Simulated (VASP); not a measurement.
# H₂O: electric field gradients, by functional

H₂O, molecule in box, 3 atoms in the cell.

| Functional | Vzz of H (V/Å²) | Vzz of O (V/Å²) | Time (s) |
|---|---|---|---|
| PBE | 47.15 | -168.01 | 18 |
| HSE06 | 47.01 | -171.07 | 76 |
| PBE0 | 46.97 | -171.06 | 47 |

## Input of the first row

INCAR:
```
SYSTEM = H2O
GGA = PE
PREC = Accurate
ENCUT = 600
EDIFF = 1E-7
LREAL = .False.
LASPH = .True.
ALGO = Normal
NELM = 120
LWAVE = .False.
LCHARG = .False.
ISMEAR = 0
SIGMA = 0.01
LEFG = .True.
QUAD_EFG = -25.58 2.86
```

KPOINTS:
```
k-points
0
Gamma
  1 1 1
```

POSCAR:
```
H2O
1.0
   10.0000000000      0.0000000000      0.0000000000
    0.0000000000     11.0000000000      0.0000000000
    0.0000000000      0.0000000000     10.0000000000
O H
1 2
Direct
    0.4628400000      0.5292090900      0.4823100000
    0.5397600000      0.5608636400      0.5279000000
    0.4767300000      0.4429545500      0.4789000000
```

Commands:
```
cat potpaw_PBE.64/O/POTCAR potpaw_PBE.64/H/POTCAR > POTCAR
mpirun -np 4 vasp_gam > vasp.out
```

VASP 6.6.1 took 18 s on 4 cores (Intel Xeon 6975P-C (Granite Rapids)), a shared host.
